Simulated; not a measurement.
An input:

```yaml
crystal:
  lattice:
    - [2.5336050857, 0.0, 0.0]
    - [-1.2668025429, 2.1941663673, 0.0]
    - [0.0, 0.0, 8.1936097388]
  atoms:
    - { symbol: Co, position: [0.0, 0.0, 0.0], spin: 1.707 }
    - { symbol: Co, position: [1.0, 1.0, 0.5], spin: 1.707 }
    - { symbol: Co, position: [0.3333333333, 0.6666666667, 0.25], spin: 1.726 }
    - { symbol: Co, position: [0.6666666667, 0.3333333333, 0.75], spin: 1.726 }
hamiltonian:
  xc: blyp
  pseudopotentials:
    kind: paw
    paw:
      Co: "pseudopotentials/Co.paw"
basis:
  ecutwfc: 420
  fft_grid_basis: typed
kpoints:
  mp_grid: { grid: [19, 19, 5], shift: [0, 0, 0] }
magnetization:
  spin_polarized: true
scf:
  occupations: { method: fermi_dirac, width: 0.05 }
```

and its output:

```
Engine: dft, aarch64-unknown-linux-gnu
Pseudopotentials: kind: paw
Pseudopotential: Co, paw, valence charge 17, recommended cutoff 420 eV (normal) 
Functional definition: BLYP
  parameter beta = 0.0042
  parameter a = 0.04918
  parameter b = 0.132
  parameter c = 0.2533
  parameter d = 0.349
  exchange = b88_x(beta = beta)
  correlation = lyp_c(a = a, b = b, c = c, d = d)
Crystal: 4 atoms, lattice volume = 45.550 Å³
Basis set: ecut = 420 eV, 909 PW (Γ), exchange–correlation on 36×36×120 points (8 copies of the dense FFT grid, shifted against one another)
Bands: 45, of which v1, the nominal top of the filled ones, is band 34 counted from 1 (33 counted from 0)
Symmetry: 24 space group operations
Space group: P63/mmc (ITA 194), of the structure as read, at distance tolerance 3.6e-5 Å
Magnetic group: BNS 194.263 (UNI 1493), of the structure as read, at distance tolerance 3.6e-5 Å
k-points: 120 of 1805
Non-local potential: Co, projectors of the file, l = 0: 3, l = 1: 2, l = 2: 3, l = 3: 1
PAW form: soft (Blöchl's): semilocal exchange-correlation on the pseudo side does not see the compensation charge
PAW frozen core: Co, regenerated for the run's functional, and the local potential with it (the file was generated under x = pbe(κ = 0.804, μ = 0.2195149727645171), c = pbe(β = 0.06672455060314922))
PAW one-centre angular grid: Co, 590 points (default); XC on 64 Gauss nodes
Initial density: superposition of atomic densities (chi_scale 0.1, normalization cell)
Starting moments: Σ|m| = 6.866 μB on 4 of 4 sites
Initial wavefunctions: pseudopotential atomic-orbital guess
Functional: x = b88, c = lyp
SCF iter   1: F=—  HF=-20534.582769 eV  |F-HF|=—  |Δ(HF+E_count)|=         —  Δρ=9.62e-2 (↑5.89e-3 ↓9.62e-2)  dr2=2.31e0  dr2_m=1.00e0  M=6.981 μB ∫|m|=7.286 μB  β_m=0.30  ethr=3.10e-3  ⟨swp⟩=5.7  Hψ=35353  notcnv=0  defer=8
Mixer restart at iter 1: flushing history
spin=Collinear: Kerker preconditioning applied to the charge; magnetization (m = ρ↑ − ρ↓) channel mixes plain (no charge-response kernel on spin).
SCF iter   2: F=—  HF=-20534.227894 eV  |F-HF|=—  |Δ(HF+E_count)|=   3.55e-1  Δρ=4.47e-2 (↑3.17e-2 ↓4.47e-2)  dr2=8.85e-2  dr2_m=5.99e-1  M=6.961 μB ∫|m|=7.337 μB  β_m=0.42  ethr=3.10e-3  ⟨swp⟩=2.4  Hψ=16775  notcnv=0  defer=601
SCF iter   3: F=—  HF=-20535.869632 eV  |F-HF|=—  |Δ(HF+E_count)|=    1.64e0  Δρ=2.30e-2 (↑2.30e-2 ↓1.08e-2)  dr2=4.90e-2  dr2_m=1.14e-1  M=6.821 μB ∫|m|=7.296 μB  β_m=0.60  ethr=1.30e-4  ⟨swp⟩=2.1  Hψ=17027  notcnv=0  defer=602
SCF iter   4: F=—  HF=-20536.860076 eV  |F-HF|=—  |Δ(HF+E_count)|=   9.90e-1  Δρ=1.46e-2 (↑1.46e-2 ↓1.08e-2)  dr2=1.84e-1  dr2_m=3.08e-3  M=6.651 μB ∫|m|=7.211 μB  β_m=0.80  ethr=7.20e-5  ⟨swp⟩=2.0  Hψ=18737  notcnv=0  defer=602
SCF iter   5: F=—  HF=-20537.034316 eV  |F-HF|=—  |Δ(HF+E_count)|=   1.74e-1  Δρ=4.18e-3 (↑4.18e-3 ↓2.50e-3)  dr2=1.24e-2  dr2_m=1.41e-3  M=6.583 μB ∫|m|=7.172 μB  β_m=0.90  ethr=7.20e-5  ⟨swp⟩=2.0  Hψ=21631  notcnv=0  defer=578
SCF iter   6: F=—  HF=-20537.042246 eV  |F-HF|=—  |Δ(HF+E_count)|=   7.93e-3  Δρ=3.87e-3 (↑2.59e-3 ↓3.87e-3)  dr2=9.88e-3  dr2_m=3.19e-4  M=6.569 μB ∫|m|=7.169 μB  β_m=0.73  ethr=1.83e-5  ⟨swp⟩=2.0  Hψ=21471  notcnv=0  defer=566
SCF iter   7: F=—  HF=-20537.039874 eV  |F-HF|=—  |Δ(HF+E_count)|=   2.37e-3  Δρ=1.82e-3 (↑1.82e-3 ↓1.24e-3)  dr2=2.27e-3  dr2_m=4.96e-5  M=6.566 μB ∫|m|=7.171 μB  β_m=0.79  ethr=1.45e-5  ⟨swp⟩=2.1  Hψ=16607  notcnv=0  defer=577
SCF iter   8: F=—  HF=-20537.041224 eV  |F-HF|=—  |Δ(HF+E_count)|=   1.35e-3  Δρ=2.98e-4 (↑2.98e-4 ↓2.17e-4)  dr2=1.67e-5  dr2_m=2.26e-5  M=6.571 μB ∫|m|=7.174 μB  β_m=0.89  ethr=3.34e-6  ⟨swp⟩=2.0  Hψ=15712  notcnv=0  defer=574
SCF iter   9: F=—  HF=-20537.041240 eV  |F-HF|=—  |Δ(HF+E_count)|=   1.62e-5  Δρ=1.00e-4 (↑8.92e-5 ↓1.00e-4)  dr2=6.74e-6  dr2_m=1.25e-6  M=6.571 μB ∫|m|=7.173 μB  β_m=0.95  ethr=2.46e-8  ⟨swp⟩=2.1  Hψ=18483  notcnv=0  defer=575
SCF iter  10: F=—  HF=-20537.041240 eV  |F-HF|=—  |Δ(HF+E_count)|=   4.54e-7  Δρ=7.22e-5 (↑3.67e-5 ↓7.22e-5)  dr2=3.46e-6  dr2_m=1.55e-7  M=6.571 μB ∫|m|=7.173 μB  β_m=0.97  ethr=9.91e-9  ⟨swp⟩=2.0  Hψ=14023  notcnv=0  defer=574
SCF iter  11: F=—  HF=-20537.041240 eV  |F-HF|=—  |Δ(HF+E_count)|=   4.30e-7  Δρ=2.56e-5 (↑3.06e-6 ↓2.56e-5)  dr2=2.31e-7  dr2_m=6.75e-8  M=6.571 μB ∫|m|=7.173 μB  β_m=0.99  ethr=5.09e-9  ⟨swp⟩=2.0  Hψ=14447  notcnv=0  defer=574
SCF iter  12: F=—  HF=-20537.041240 eV  |F-HF|=—  |Δ(HF+E_count)|=   3.74e-8  Δρ=1.72e-5 (↑6.38e-6 ↓1.72e-5)  dr2=1.83e-7  dr2_m=1.40e-8  M=6.571 μB ∫|m|=7.173 μB  β_m=0.99  ethr=3.40e-10  ⟨swp⟩=1.0  Hψ=10814  notcnv=0  defer=574
SCF iter  13: F=—  HF=-20537.041240 eV  |F-HF|=—  |Δ(HF+E_count)|=   1.11e-8  Δρ=7.14e-6 (↑3.83e-6 ↓7.14e-6)  dr2=2.75e-8  dr2_m=3.49e-9  M=6.571 μB ∫|m|=7.173 μB  β_m=1.00  ethr=2.69e-10  ⟨swp⟩=2.0  Hψ=14717  notcnv=0  defer=574
SCF iter  14: F=-20537.041240 eV  HF=-20537.041240 eV  |F-HF|=4.48e-8  |Δ(HF+E_count)|=   1.12e-9  Δρ=9.46e-6 (↑1.62e-6 ↓9.46e-6)  dr2=5.14e-8  dr2_m=6.50e-9  M=6.571 μB ∫|m|=7.173 μB  ethr=4.04e-11  ⟨swp⟩=1.0  Hψ=26132  notcnv=0
SCF 1 converged in 14 iterations: F = -20537.041240 eV  dr2 = 5.14e-8
SCF converged after 14 iterations
Magnetization: 6.5714 μB (37.2857 up, 30.7143 down)
Absolute magnetization: 7.1749 μB (∫|ρ↑−ρ↓|, with the PAW one-centre terms)
Spin contamination: 0.1102 ħ² per cell (⟨S²⟩ above its minimum at these occupations)
Per-site moments (μB) at R_I (Å): [(1.7033573274233056, 1.0382937834698183), (1.7033573274233054, 1.0382937834698183), (1.720169201344838, 1.0382937834698183), (1.7201692013448389, 1.0382937834698183)]
Free energy (F): -20537.041240 eV
Harris-Foulkes:  -20537.041240 eV  (|F-HF|=4.48e-8)
Internal energy: -20537.010205 eV  (E = F + TS)
E sigma→0 (E₀):  -20537.025723 eV
Entropy (-TS):   -0.031034 eV (-7.759 meV/atom)
Fermi energy:    18.127914 eV
--- Per-component energies (eV) ---
  E_band       = -1008.026615
  E_kinetic    = 1812.241441
  E_local      = -11623.043047  (includes V_loc(G=0)·N_el)
  E_nonlocal   = 1816.307074
  E_hartree    = 4876.105635
  E_xc         = -628.030998
  E_vxc        = -807.630824  (∫ρ·V_xc dr)
  E_paw        = -6105.910982  (= ΣΔE_a)
  E_vpaw       = -1958.111552  (= ΣTr[D̂ρ^β])
  E_aug_tail   = 0.000254  (compensation charges beyond the density's cutoff)
  E_ewald      = -10684.707944
  E_core_change = 0.028361  (= ΣΔE_core)
  E_smearing   = -0.031034  (= −TS)
  E_closure    = -0.000000  (closes the sum)
  Σ components = -20537.041240   (vs F -20537.041240, Δ=0.00e0)
```

Timing: the run behind this (4 atoms in its input) took 23 s of wall time on 2 threads (processor not recorded). The program was a development build.
